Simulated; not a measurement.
## Charge transition levels of F started in the widest void in β-Si3N4 (first site at 0.068, 0.075, 0.448 in fractions of the cell)

Supercell of 43 atoms (a = 7.625 Å, b = 7.625 Å, c = 8.731 Å, α = 90.00°, β = 90.00°, γ = 120.00°), the single k point (¼, ¼, ¼), the program with PAW and plane waves. Each charge state was relaxed with PBEsol; other functionals are single points on PBEsol atoms; where several starts ran, each row takes the lowest. The valence top and gap of the host come from its small cell on a dense mesh, lined up by the mean potential. Energies hold the monopole and alignment terms (assumed dielectric constant 8) and put the Fermi level at the host's valence top.

PBEsol (host gap 4.19 eV):

| charge | energy less that of q = +1 (eV) | moment (μB) | nearest atoms to the placed atom or the middle of the vacant sites (Å) |
| --- | --- | --- | --- |
| +1* | 0.000 | 2.0 | Si 1.96, N 2.13, N 2.50, N 2.51 |
| 0* | -0.560 | 1.0 | N 2.10, Si 2.35, N 2.64, N 2.67 |
| −1 | -0.449 | 0 (no spin) | Si 1.83, N 2.33, N 2.46, N 2.47 |

Q: Where do the PBEsol transition levels lie? A level (q/q′) is [E(q′) − E(q)]/(q − q′).

A: Among the charges computed, from the valence top: (+1/0) at -0.56 eV (with a starred state), below the gap; (0/−1) at 0.11 eV (with a starred state).

Q: With a host gap of 5.76 eV, estimate where HSE06 puts the levels of the charges 0, −1.

A: Among the charges computed, from the valence top: (0/−1) at 0.85 eV.

HSE06 (host gap 5.76 eV):

```csv
charge,energy less that of q = 0 (eV),moment (μB),nearest atoms to the placed atom or the middle of the vacant sites (Å)
0,0.000,1.0,"N 2.10, Si 2.35, N 2.64, N 2.67"
−1,0.846,0 (no spin),"Si 1.83, N 2.33, N 2.46, N 2.47"
```

Q: By HSE06 the formation energies against the elements at the valence top are 0.36 eV (q = 0), 1.21 eV (q = −1). Which of these states is stable with the Fermi level 2.88 eV above the valence top?

A: E(q) + q·E_F gives 0.36 eV (q = 0), -1.67 eV (q = −1), so q = −1.

* the charge sits partly or wholly in a band of the host, so levels with this state aren't levels of the defect.

A level within a few tenths of an eV of an edge may be shallow, or near the edge only because that functional's gap is too small. A cell of this size at one k point can't place a shallow carrier.

Semilocal functionals tend to spread a hole or an electron that a hybrid traps, and a hybrid on PBEsol atoms lacks the distortion that traps it.

Each state relaxed from one kind of start and may have missed a lower structure; the nearest atoms show where the structure changes with the charge.

A level outside the gap means that one of its two charge states isn't stable for a Fermi level in the gap, in this cell.

With HSE06, interstitial fluorine is an acceptor whose (0/−1) level lies low in the gap, at 0.85 eV, so of the two charges computed the anion is favoured over most of the gap. Fluorine's high electronegativity explains this: one added electron fills its 2p shell, and the resulting fluoride seeks the Lewis-acidic silicon rather than the nitrogen lone pairs. The structures follow suit, with the nearest atom changing from N at 2.10 Å in the neutral state to Si at 1.83 Å in the anion. That Si–F contact is still long for a normal bond, which suggests weak attachment to a silicon already saturated by nitrogen. In the neutral state, the F–N contact is far too long for a single bond; the missing electron is probably shared between F 2p and N 2p states. The negative formation energy at a Fermi level of 2.88 eV doesn't show that fluorine enters the nitride spontaneously in practice, since elemental fluorine is a far more generous source than silicon tetrafluoride.

Time and hardware: 14 of the runs behind this (inputs of 2 to 43 atoms) took 2.1 to 55 s of wall time each (median 7.3 s), on 2 to 8 threads of AMD EPYC 7R13 or Arm Neoverse V2 (where recorded), plus one NVIDIA GB300 or H100 GPU for 7 of the runs. Of these: PBEsol single point (5 runs, 2 to 42 atoms), 2.1 to 6.9 s each on 7 to 8 threads, plus one NVIDIA GB300 GPU for 2 of the runs; HSE06 single point (6 runs, 2 to 43 atoms), 4.6 to 48 s each on 2 to 8 threads, plus one NVIDIA GB300 or H100 GPU for 3 of the runs; PBEsol relaxation (2 runs, 43 atoms), 54 to 55 s each on 4 to 7 threads, plus one NVIDIA H100 GPU for one of the runs. Launch command of the longest: `dft run in.yaml --threads 7 --pin off --max-ram 13300MiB --runs-dir r --events-out ev --progress --plain`. The times give a sense of scale, and aren't a controlled comparison. Some machines were shared, so the times are rough. The program was a development build.
